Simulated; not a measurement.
# Polymorphs of Cd₃TeSe₂

All numbers below come from an electronic-structure code, DFT PBE, scalar-relativistic, plane waves, PAW. All cells share a 420 eV cutoff and Γ-centred k meshes spaced at most about 0.3 Å⁻¹ (about 0.25 or finer for metals, 2π included). No spin polarisation.

The zero of energy is the elements' standard structures at the same level; no fitted shifts are applied.

Temperature and zero-point effects are left out. Only the structures computed here compete, so a lower one can exist. For metals, differences of a few meV/atom aren't resolved. Spin–orbit coupling, which can matter for Te, is left out. Kohn–Sham gaps at this level usually fall short of measured ones. The missing spin–orbit coupling can work the other way here. The zero gap of P3m1 at 31.8 Å³/atom may come from the functional, which often closes small gaps. The reference forms of Se and Te are held partly by dispersion forces, which this level lacks.

Invented guesses were relaxed alike, and ends that match in structure were merged. ΔE counts from the first row. Coordination counts Se or Te atoms around Cd (for each partner element, those within 1.25 times its shortest distance or 1.15 times the sum of covalent radii, where it is the nearest in units of that sum or under 1.3). The ends were matched against large subsets of the Crystallography Open Database and the Materials Project, so a missing match doesn't prove that a structure is unreported.

| # | reached from | type and space group | atoms | Å³/atom | coordination | ΔE (meV/atom) | gap on mesh (eV) | in databases |
| --- | --- | --- | --- | --- | --- | --- | --- | --- |
| 1 | Te and Se ordered on zinc blende sites | I-4m2 (No. 119) | 6 | 31.8 | Cd 4 | 0 | 0.39 | no match |
| 2 | Te and Se ordered on zinc blende sites | P3m1 (No. 156) | 6 | 31.8 | Cd 4 | 4 | 0.09 | no match |
| 3 | Te and Se ordered on wurtzite sites | P3m1 (No. 156) | 12 | 31.8 | Cd 4 | 5 | 0.00 | no match |
| 4 | Te and Se ordered on wurtzite sites | P6_3mc (No. 186) | 12 | 31.9 | Cd 4 | 6 | 0.12 | no match |

The lowest: Space group I-4m2 (No. 119), tetragonal, a = 4.487 Å, c = 18.963 Å. Cd on a site of symmetry 2mm is surrounded by 2 Se at 2.70 Å and 2 Te at 2.83 Å; Cd on a site of symmetry -4m2 is surrounded by 4 Se at 2.70 Å; around Te lie 4 Cd at 2.83 Å; Se has 4 Cd at 2.70 Å. Its energy over the elements is −0.566 eV/atom. It lies below the elements, which doesn't yet make it stable against other compounds or structures. An observed structure of this formula, if there is one, may be missing.

```yaml
crystal:
  lattice:
    - [-2.24333, 2.24333, 9.48162]
    - [2.24333, -2.24333, 9.48162]
    - [2.24333, 2.24333, -9.48162]
  atoms:
    - { symbol: Cd, position: [0.84132, 0.84132, 0.00000] }
    - { symbol: Cd, position: [0.50000, 0.50000, 0.00000] }
    - { symbol: Cd, position: [0.15868, 0.15868, 0.00000] }
    - { symbol: Te, position: [0.25000, 0.75000, 0.50000] }
    - { symbol: Se, position: [0.57913, 0.07913, 0.50000] }
    - { symbol: Se, position: [0.92087, 0.42087, 0.50000] }
```

The second: Space group P3m1 (No. 156), trigonal, a = 4.482 Å, c = 10.980 Å. Cd on its first site is surrounded by 4 Se at 2.69–2.72 Å; Cd on its second site has 3 Se at 2.72 Å and 1 Te at 2.86 Å; Te is surrounded by 4 Cd at 2.81–2.86 Å; Se on its first site is surrounded by 4 Cd at 2.69–2.72 Å; 2 more sites not described. Counting Se or Te atoms around Cd, the first and the second both have Cd 4. Cells relaxed within their symmetry can be saddle points. Some structure types and database cells were kept out of the candidates from the start, so a known form may be missing.
